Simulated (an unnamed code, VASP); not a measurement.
**Mn in VASP and in the unnamed code**

Contents of INCAR:

```
SYSTEM = Mn
ALGO = Normal
EDIFF = 1E-6
ENCUT = 520
GGA = RE
ISIF = 2
ISMEAR = -1
LASPH = .True.
LCHARG = .True.
LELF = .True.
LREAL = .False.
LVHAR = .True.
LWAVE = .False.
NBANDS = 20
NELM = 80
PREC = Accurate
SIGMA = 0.1
```

Contents of KPOINTS:

```
k-points
0
Gamma
  12 12 12
  0 0 0
```

Contents of POSCAR:

```
Mn
1.0
    0.0000000000      2.4227102072      2.4227102072
    2.4227102072      0.0000000000      2.4227102072
    2.4227102072      2.4227102072      0.0000000000
Mn
2
Direct
    0.1250000000      0.1250000000      0.1250000000
    0.8750000000      0.8750000000      0.8750000000
```

Input for the unnamed code:

```yaml
crystal:
  lattice:
    - [0.0, 2.4227102072, 2.4227102072]
    - [2.4227102072, 0.0, 2.4227102072]
    - [2.4227102072, 2.4227102072, 0.0]
  atoms:
    - { symbol: Mn, position: [0.125, 0.125, 0.125] }
    - { symbol: Mn, position: [0.875, 0.875, 0.875] }
hamiltonian:
  xc: revpbe
  pseudopotentials:
    kind: paw
    paw:
      Mn: "pseudopotentials/Mn.paw"
basis:
  ecutwfc: 420
  fft_grid_basis: typed
kpoints:
  mp_grid: { grid: [12, 12, 12], shift: [0, 0, 0] }
magnetization:
  spin_polarized: false
scf:
  occupations: { method: fermi_dirac, width: 0.1 }
  lower_state_search: "off"
output:
  stress: true
  write_density: true
  write_potential: true
  elf: true
  volumetric_format: npy
```

Alike in both runs: task single point; functional revPBE; k mesh 12 × 12 × 12; occupations fermi-dirac, width 0.1 eV; no spin polarisation.

|  | VASP | unnamed code |
| --- | --- | --- |
| version | VASP 6.6.1 | unnamed code |
| potentials or method | VASP PAW PBE potentials, release 64 (Mn_pv) | plane waves (420 eV) with PAW, scalar-relativistic |
| plane-wave cutoff (eV) | 520 | 420 |
| valence electrons in the cell | 26 | 30 |

The unnamed code gave:

| Quantity | Value |
| --- | --- |
| pressure (GPa) | 13.7 |

Which values does VASP return?

Pressure (GPa): 14.5.

With one functional, cell and mesh, what is left measures potentials, basis and numerics. The two sets of potentials don't hold the same shells in valence.

Caveats: the PAW data sets were made with another functional, which shifts forces and pressure a little (VASP); the run has no spin polarisation. Spin polarisation is off, so any magnetic state and its effect on volume and gap are missing.

Run times:

- unnamed code: 3 s of wall time on 2 threads of an Intel Xeon Platinum 8259CL (Skylake/Cascade Lake), started by `dft run input.yaml --threads 2 --pin off --max-ram 5120MiB --backend cpu --events-out ev --progress --plain --runs-dir out`.

Each run was timed once on a host shared with other jobs, which can slow it. A run may also have computed things that aren't shown. The unnamed code was a development build. These times show the scale of the cost.
